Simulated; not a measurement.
Theory: DFT PBE, scalar-relativistic, plane waves, PAW. All cells share a 420 eV cutoff and Γ-centred k meshes spaced at most about 0.3 Å⁻¹ (about 0.25 or finer for metals, 2π included). Collinear spin in cells that started with moments and kept them past the coarse steps, no spin elsewhere.

Each of these unrelaxed guesses is relaxed in cell and atoms within its symmetry. A guess keeps its type if space group and coordination stay and the shape of the cell changes little (axis ratios within about 15 %, angles within 6°); the volume may change.

1. ScAlN2

Space group Cmmm (No. 65). a = 4.746 Å, b = 6.526 Å, c = 4.326 Å, α = 90.00°, β = 90.00°, γ = 90.00°
| atom | site | symmetry | x | y | z |
| --- | --- | --- | --- | --- | --- |
| Sc | 2c | mmm | 0.5000 | 0.0000 | 0.5000 |
| Al | 2d | mmm | 0.0000 | 0.0000 | 0.5000 |
| N | 4g | 2mm | 0.3275 | 0.0000 | 0.0000 |

2. Sc3Te

Space group P-6m2 (No. 187). a = 4.037 Å, b = 4.037 Å, c = 6.810 Å, α = 90.00°, β = 90.00°, γ = 120.00°
| atom | site | symmetry | x | y | z |
| --- | --- | --- | --- | --- | --- |
| Sc | 2i | 3m. | 0.6667 | 0.3333 | 0.1689 |
| Sc | 1c | -6m2 | 0.3333 | 0.6667 | 0.0000 |
| Te | 1f | -6m2 | 0.6667 | 0.3333 | 0.5000 |

3. ZrSn2S3 (collinear spin from parallel moments)

Space group P6/mmm (No. 191). a = 6.502 Å, b = 6.502 Å, c = 3.771 Å, α = 90.00°, β = 90.00°, γ = 120.00°
```csv
atom,site,symmetry,x,y,z
Zr,1b,6/mmm,0.0000,0.0000,0.5000
Sn,2d,-6m2,0.6667,0.3333,0.5000
S,3f,mmm,0.0000,0.5000,0.0000
```

Task: Which guesses survive the relaxation?

Result: Guess 3 keeps its type.

| guess | kept | start group | end group | V start (Å³/atom) | V end | b/a and c/a, end over start | nearest neighbours start | nearest neighbours end |
| --- | --- | --- | --- | --- | --- | --- | --- | --- |
| 1 | no | Cmmm | Cmmm | 16.7 | 17.8 | 0.80, 0.85 | Al 6, N 1, Sc 6 | Al 8, N 1, Sc 4 |
| 2 | no | P-6m2 | P-6m2 | 24.0 | 27.4 | 1.00, 1.84 | Sc 2/6, Te 2 | Sc 4/12, Te 2 |
| 3 | yes | P6/mmm | P6/mmm | 23.0 | 25.5 | 1.00, 0.89 | S 4, Sn 6, Zr 20 | S 4, Sn 6, Zr 20 |

Neighbours count within 15 % of an atom's shortest distance; end groups are read at 0.02 Å (0.05 Å in metals).

These runs have no spin–orbit coupling, which can matter for Te. A magnetic state wasn't ruled out in cells without spin, among them Sc3Te P-6m2. Another magnetic order may lie lower. Cells relaxed within their symmetry can be saddle points; a later kick test found a lower structure for Sc3Te P-6m2.

In counts of neighbours, a slash parts the counts of unlike sites.

Run times: 3 of the runs behind this (PBE cell relaxation; inputs of 4 to 6 atoms) needed 66 s to 2.9 min of wall time each, on one thread of various Arm Neoverse and Intel Xeon processors. Launch command: `dft run input.yaml --threads 1 --pin off --max-ram 2560MiB --backend cpu --events-out ev --progress --plain --runs-dir out`. The hosts were shared, and the program was a development build.
